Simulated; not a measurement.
input.yaml

```yaml
crystal:
  lattice:
    - [-3.0662783511, 3.0688555288, 1.6578556604]
    - [3.0688555288, -3.0662783511, 1.6578556604]
    - [3.0658247739, 3.0658247739, -1.653131553]
  atoms:
    - { symbol: Sn, position: [7.0557e-06, 0.9999929443, 0.0] }
    - { symbol: Sn, position: [0.7499929443, 0.2500070557, 0.5] }
hamiltonian:
  xc: b3lyp
  pseudopotentials:
    kind: paw
    paw:
      Sn: "pseudopotentials/Sn.paw"
basis:
  ecutwfc: 420
  fft_grid_basis: typed
kpoints:
  mp_grid: { grid: [6, 6, 4], shift: [0, 0, 0] }
magnetization:
  spin_polarized: false
scf:
  occupations: { method: fermi_dirac, width: 0.1 }
```

Output

```
Engine: dft, x86_64-unknown-linux-gnu
Pseudopotentials: kind: paw
Pseudopotential: Sn, paw, valence charge 14, recommended cutoff 420 eV (normal) 
Functional definition: B3LYP
  parameter a0 = 0.2
  parameter ax = 0.72
  parameter ac = 0.81
  exchange = (1 - a0 - ax)*slater_x + ax*b88_x + a0*exact_x
  correlation = (1 - ac)*vwn_rpa_c + ac*lyp_c
Crystal: 2 atoms, lattice volume = 62.392 Å³
Basis set: ecut = 420 eV, 1253 PW (Γ), exchange–correlation on 64×64×64 points (8 copies of the dense FFT grid, shifted against one another)
Bands: 18, of which v1, the nominal top of the filled ones, is band 14 counted from 1 (13 counted from 0)
Symmetry: 4 space group operations
Space group: C2/c (ITA 15), of the structure as read, at distance tolerance 4.0e-5 Å
k-points: 47 of 144
Non-local potential: Sn, projectors of the file, l = 0: 2, l = 1: 2, l = 2: 2, l = 3: 2
PAW form: soft (Blöchl's): semilocal exchange-correlation on the pseudo side does not see the compensation charge
PAW frozen core: Sn, regenerated for the run's functional, and the local potential with it (the file was generated under x = pbe(κ = 0.804, μ = 0.2195149727645171), c = pbe(β = 0.06672455060314922))
PAW one-centre angular grid: Sn, 590 points (default); XC on 64 Gauss nodes
Initial density: superposition of atomic densities (neutral atoms: chi_scale 0, normalization atom), corrected by the library's trained network
Initial wavefunctions: pseudopotential atomic-orbital guess
Functional: x = 0.1 slater + 0.9 b88, c = 0.19 vwn_rpa + 0.81 lyp, warm-up for x = 0.08 slater + 0.72 b88 + 0.2 exact, c = 0.19 vwn_rpa + 0.81 lyp
SCF iter   1: F=—  HF=-12070.868571 eV  |F-HF|=—  |Δ(HF+E_count)|=         —  Δρ=5.70e-3  dr2=1.97e-2  ethr=1.77e-3  ⟨swp⟩=7.5  Hψ=3633  notcnv=0
SCF iter   2: F=—  HF=-12070.867058 eV  |F-HF|=—  |Δ(HF+E_count)|=   1.51e-3  Δρ=3.58e-3  dr2=9.88e-3  ethr=7.03e-5  ⟨swp⟩=3.1  Hψ=1693  notcnv=0  defer=18
iter 3 solved again at ethr=1.56e-6 eV; its pass at ethr=3.53e-5 eV (dr2=4.36e-4 eV) is discarded
SCF iter   3: F=—  HF=-12070.865554 eV  |F-HF|=—  |Δ(HF+E_count)|=   1.50e-3  Δρ=5.69e-4  dr2=3.39e-4  ethr=1.56e-6  ⟨swp⟩=4.0  Hψ=3615  notcnv=0
eigensolver tolerance schedule: the retry pair's looser diagonalisation over-reported the residual by 0.28 of it (diagonalisation noise at 0.30 of the residual, at the tolerance the schedule requests for it); recorded, not acted on — ethr = c·dr2/N_el stays at c = 1.0e-1
SCF iter   4: F=—  HF=-12070.865574 eV  |F-HF|=—  |Δ(HF+E_count)|=   1.93e-5  Δρ=2.97e-4  dr2=5.34e-5  ethr=1.21e-6  ⟨swp⟩=2.6  Hψ=1575  notcnv=0
SCF iter   5: F=—  HF=-12070.865601 eV  |F-HF|=—  |Δ(HF+E_count)|=   2.73e-5  Δρ=6.24e-5  dr2=2.23e-6  ethr=1.91e-7  ⟨swp⟩=3.8  Hψ=2220  notcnv=0
SCF iter   6: F=—  HF=-12070.865605 eV  |F-HF|=—  |Δ(HF+E_count)|=   4.32e-6  Δρ=1.45e-5  dr2=1.51e-7  ethr=7.97e-9  ⟨swp⟩=3.9  Hψ=2092  notcnv=0
SCF iter   7: F=—  HF=-12070.865606 eV  |F-HF|=—  |Δ(HF+E_count)|=   1.54e-7  Δρ=3.96e-6  dr2=1.07e-8  ethr=5.40e-10  ⟨swp⟩=4.1  Hψ=2444  notcnv=0
SCF iter   8: F=-12070.865606 eV  HF=-12070.865606 eV  |F-HF|=7.71e-10  |Δ(HF+E_count)|=   8.16e-9  Δρ=1.20e-6  dr2=8.47e-10  ethr=3.83e-11  ⟨swp⟩=3.7  Hψ=1922  notcnv=0
SCF 1 converged in 8 iterations: F = -12070.865606 eV  dr2 = 8.47e-10
Initial density: handed on by an earlier stage of this run
Initial wavefunctions: those handed on with the density
Functional: x = 0.08 slater + 0.72 b88 + 0.2 exact, c = 0.19 vwn_rpa + 0.81 lyp
Frozen-core exchange: fock
iter 1 solved again at ethr=1.31e-5 eV; its pass at ethr=1.00e-1 eV (dr2=3.67e-3 eV) is discarded
SCF iter   1: F=—  HF=-12076.843857 eV  |F-HF|=—  |Δ(HF+E_count)|=         —  Δρ=4.35e-3  dr2=6.51e-3  ethr=1.31e-5  ⟨swp⟩=5.5  Hψ=5260  notcnv=0
SCF iter   2: F=—  HF=-12076.848521 eV  |F-HF|=—  |Δ(HF+E_count)|=   4.66e-3  Δρ=2.76e-3  dr2=2.72e-3  ethr=1.31e-5  ⟨swp⟩=4.0  Hψ=1881  notcnv=0
SCF iter   3: F=—  HF=-12076.847993 eV  |F-HF|=—  |Δ(HF+E_count)|=   5.28e-4  Δρ=1.17e-4  dr2=2.18e-5  ethr=9.36e-6  ⟨swp⟩=2.1  Hψ=1533  notcnv=0  defer=1
SCF iter   4: F=—  HF=-12076.848044 eV  |F-HF|=—  |Δ(HF+E_count)|=   5.10e-5  Δρ=9.46e-5  dr2=8.20e-6  ethr=2.69e-8  ⟨swp⟩=4.7  Hψ=2857  notcnv=0
SCF iter   5: F=-12076.848041 eV  HF=-12076.848043 eV  |F-HF|=1.59e-6  |Δ(HF+E_count)|=   1.28e-6  Δρ=5.32e-5  dr2=1.35e-6  ethr=2.65e-8  ⟨swp⟩=4.0  Hψ=2298  notcnv=0  defer=3
SCF 2 stopped early in 5 iterations: F = -12076.848041 eV  dr2 = 1.35e-6
hybrid outer 1: dexx = +7.056e-3 eV, tail = 2.57e-5 eV
Frozen-core exchange: fock
SCF iter   1: F=—  HF=-12076.847896 eV  |F-HF|=—  |Δ(HF+E_count)|=         —  Δρ=1.18e-5  dr2=1.12e-7  ethr=4.58e-7  ⟨swp⟩=4.4  Hψ=2013  notcnv=0
SCF iter   2: F=—  HF=-12076.847897 eV  |F-HF|=—  |Δ(HF+E_count)|=   1.36e-6  Δρ=1.77e-5  dr2=1.38e-7  ethr=2.92e-10  ⟨swp⟩=5.1  Hψ=3277  notcnv=0
SCF iter   3: F=-12076.847897 eV  HF=-12076.847897 eV  |F-HF|=1.92e-8  |Δ(HF+E_count)|=   4.17e-8  Δρ=1.05e-5  dr2=5.15e-8  ethr=2.92e-10  ⟨swp⟩=3.3  Hψ=1603  notcnv=0  defer=5
SCF 3 converged in 3 iterations: F = -12076.847897 eV  dr2 = 5.15e-8
hybrid outer 2: dexx = +3.992e-7 eV, tail = 1.14e-7 eV, Δε = 3.47e-3 eV (about 3.66e-4 eV left of the loop's levels)
hybrid SCF converged: 2 outer / 8 inner (+8 warm-up), last move |dexx| = 3.99e-7 eV, tail = 1.14e-7 eV
Stability not checked: this state was not tested for a lower state beside it, because the functional holds exact exchange (a hybrid, or Hartree-Fock), whose exchange loop this test does not read (fock_operator; see scf.lower_state_search)
Free energy (F): -12076.847897 eV
Frozen-core exchange: fock
Harris-Foulkes:  -12076.847897 eV  (|F-HF|=1.92e-8)
Internal energy: -12076.829590 eV  (E = F + TS)
E sigma→0 (E₀):  -12076.838744 eV
Entropy (-TS):   -0.018308 eV (-9.154 meV/atom)
Fermi energy:    8.939143 eV
--- Per-component energies (eV) ---
  E_band       = -260.036182
  E_kinetic    = 371.306176
  E_local      = -1892.543948  (includes V_loc(G=0)·N_el)
  E_nonlocal   = -66.855291
  E_hartree    = 1137.590737
  E_xc         = -621.540061
  E_vxc        = -154.678588  (∫ρ·V_xc dr)
  E_exx        = -66.676944  (= α·E_x^exact, valence–valence)
  E_paw        = -8375.820755  (= ΣΔE_a)
  E_vpaw       = -659.090258  (= ΣTr[D̂ρ^β])
  E_aug_tail   = -0.000001  (compensation charges beyond the density's cutoff)
  E_ewald      = -2562.541666
  E_core_change = 0.252165  (= ΣΔE_core)
  E_smearing   = -0.018308  (= −TS)
  E_closure    = -0.000000  (closes the sum)
  Σ components = -12076.847897   (vs F -12076.847897, Δ=0.00e0)
--- Band table (eV; the first three rows and the last of 47) ---
  k-point 0: bands = ["-14.7581", "-14.7160", "-14.6760", "-14.6629", "-14.5674", "-14.5643", "-14.5617", "-14.5583", "-14.4928", "-14.4201", "-2.6281", "4.0781", "6.8099", "6.8165", "12.9542", "15.1673", "15.1702"]
  k-point 1: bands = ["-14.7241", "-14.7192", "-14.6930", "-14.6370", "-14.5826", "-14.5553", "-14.5536", "-14.5450", "-14.5126", "-14.4523", "-2.0917", "1.9786", "7.5199", "8.3536", "12.6270", "13.2118", "15.0974"]
  k-point 2: bands = ["-14.7150", "-14.7150", "-14.6452", "-14.6452", "-14.5787", "-14.5787", "-14.5390", "-14.5390", "-14.5085", "-14.5085", "-0.5059", "-0.5059", "9.7334", "9.7334", "10.6381", "10.6381", "15.2565"]
  k-point 46: bands = ["-14.7219", "-14.7219", "-14.5755", "-14.5755", "-14.5685", "-14.5685", "-14.5631", "-14.5631", "-14.5564", "-14.5564", "0.5545", "0.5545", "4.1934", "4.1934", "14.4024", "14.4024", "17.7708"]
  guard bands above this table: 1 of the run's 18 bands, where the rule asks 2: the bands that hold charge and the lowest empty level above them stay in the table. The solve was not asked for them (output.publish_guard_bands: true or output.eigenvalues: true publishes all)
```

Timing: the run behind this (2 atoms in its input) took 25 s (wall time) on 4 threads (processor not recorded). The program was a development build.
